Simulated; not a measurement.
Single point with PBE, no spin polarisation. Cutoff 420 eV, PAW datasets, 6×6×6 Γ-centred k mesh, fermi-dirac filling (width 0.1 eV).

Computed maps in the lattice plane spanned by b (left to right, 7.02 Å, 21 points from zero) and c (bottom to top, 7.02 Å, 21 points from zero), 60° apart, at height 0.250 along a. The fields are smooth PAW ones with compensation charges, not the true ones near nuclei.

Valence density. Digits on a logarithmic scale: 0 up to 0.03 e/Å³, each further digit a factor of 1.6, 9 from 1.3 e/Å³ up:
```
455554210013455544444
467876521013577775444
568999752013589998644
468989974212589999854
457980986311479809974
346898997421258989975
324689997520135899975
322457876420013578875
211134555420001245554
211112333210000112333
123332111111222211111
245665310012445432000
247888641013567764210
257999974113579987521
147999996313589999752
236898998522479809964
214799998631358988975
311478998631146899985
311146777531124678875
321113454421122456665
433322122212233344544
```

Task: The cell is Rb₂NbCl₆. Which atoms lie within 0.2 Å of this plane, and where (fractions of b and c)?

Result: Rb at (0.25, 0.25), Cl at (0.77, 0.23), Cl at (0.77, 0.77), Cl at (0.23, 0.77). The whole cell:
```
CELL_PARAMETERS angstrom
0.00000 4.96183 4.96183
4.96183 0.00000 4.96183
4.96183 4.96183 0.00000
ATOMIC_POSITIONS crystal
Nb 0.00000 0.00000 0.00000
Rb 0.25000 0.25000 0.25000
Rb 0.75000 0.75000 0.75000
Cl 0.76500 0.23500 0.23500
Cl 0.23500 0.76500 0.23500
Cl 0.23500 0.76500 0.76500
Cl 0.76500 0.23500 0.76500
Cl 0.23500 0.23500 0.76500
Cl 0.76500 0.76500 0.23500
```

Origin: a known structure type with other elements, at an estimated volume, so it need not be a known compound. Caveats: many states at the Fermi level without spin polarisation, so a magnetic state may lie lower.

The run behind this (9 atoms in its input) needed 77 s on one thread (processor not recorded). Launch command: `dft run input.yaml --threads 1 --pin off --max-ram 2560MiB --backend cpu --events-out ev --progress --plain --runs-dir out`. The program was a development build.
